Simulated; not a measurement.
## Cm (dhcp)

Level of theory: DFT, r²SCAN, scalar-relativistic, collinear spin; plane waves to 500 eV with PAW datasets, Γ-centred 14×14×4 mesh, 0.05 eV Gaussian smearing. The datasets are the program's generated set soft_2.

```
CELL_PARAMETERS angstrom
3.55178 0.00000 0.00000
-1.77589 3.07593 0.00000
0.00000 0.00000 11.41979
ATOMIC_POSITIONS crystal
Cm 0.00000 0.00000 0.00000
Cm 0.00000 0.00000 0.50000
Cm 0.33333 0.66667 0.25000
Cm 0.66667 0.33333 0.75000
```

Magnetic state: ferrimagnetic, site spin moments Cm 7.27, -7.20 μB.

The run above is the reference. The same cell was run again with other input settings; several of them aren't fit for production, so the rows show the settings' effect and aren't properties of the material.

```tsv
keys changed	outcome	ΔE (meV/atom)	P (GPa)	gap on the mesh (eV)	cell moment (μB)	largest force component (eV/Å)	SCF iterations	rough core-seconds	new warnings
none (reference)	converged	0.0	-0.2	metal	0.22	0.000	–	–	–
scf.mixing.preconditioner: "ldos"; scf.occupations.method: "gaussian" → "methfessel_paxton"; scf.occupations.width: 0.05 → 0.01	converged	-0.1	-0.2	metal	0.25	0.000	14	170	–
kpoints.mp_grid.grid: [14, 14, 4] → [11, 11, 3]	converged	-2.3	-0.2	metal	0.23	0.000	15	60	–
scf.eigensolver.kind: "davidson"	converged	0.0	-0.2	metal	0.22	0.000	15	200	–
scf.eigensolver.kind: "davidson"; basis.precision: "f64"; scf.mixing.preconditioner: "local_kerker"	converged	0.0	-0.2	metal	0.22	0.000	14	210	–
```

These changes also left energy (to 0.1 meV/atom), pressure, gap, moment and forces as in the reference: scf.eigensolver.kind: "davidson".

ΔE is the energy with the smearing extrapolated to zero. It is left out where the change alters the Hamiltonian or the spin treatment. The varied runs start from atomic densities (corrected by the program's trained start where that serves), with the default search for lower states unless a row changes it, while the reference went on from a saved state, so a magnet may end in another state whatever the setting.

(1) What happens with these changes: basis.ecutwfc: 500 → "58.8 Ry"?

(2) What happens with these changes: accuracy: "medium"; hamiltonian.pseudopotentials: {"kind": "nc", "accuracy": "standard"}?

Answers:

(1) outcome converged, ΔE (meV/atom) -2.9, P (GPa) -0.2, gap on the mesh (eV) metal, cell moment (μB) 0.22, largest force component (eV/Å) 0.000, SCF iterations 14, rough core-seconds 260.

(2) outcome converged, P (GPa) -29.2, gap on the mesh (eV) metal, cell moment (μB) -0.26, largest force component (eV/Å) 0.000, SCF iterations 21, rough core-seconds 250, new warnings cutoff below recommended; pbe made norm conserving files.

Other pseudopotential files need their own cutoff; where it is too low, pressure and moments show the cutoff and not the files.

1 further run (cut off, refused for memory, with changed atoms or starts, or in doubt) is left out.

At this volume the pressure is -0.15 GPa; it isn't quite the equilibrium of this level of theory.

Of the reference: Without a U the 5f levels of Cm lie too near the Fermi level, so their share of the states there, and what hangs on it, is overstated. For elements this heavy, spin–orbit coupling would shift levels and gaps; it isn't included here. The run wasn't fully tested for a lower electronic state. Site moments are of spin, integrated over atomic spheres.

Hardware for the timed runs behind this: 8 threads of Intel Xeon Platinum 8488C (Sapphire Rapids). The hosts were shared, and the program was a development build.
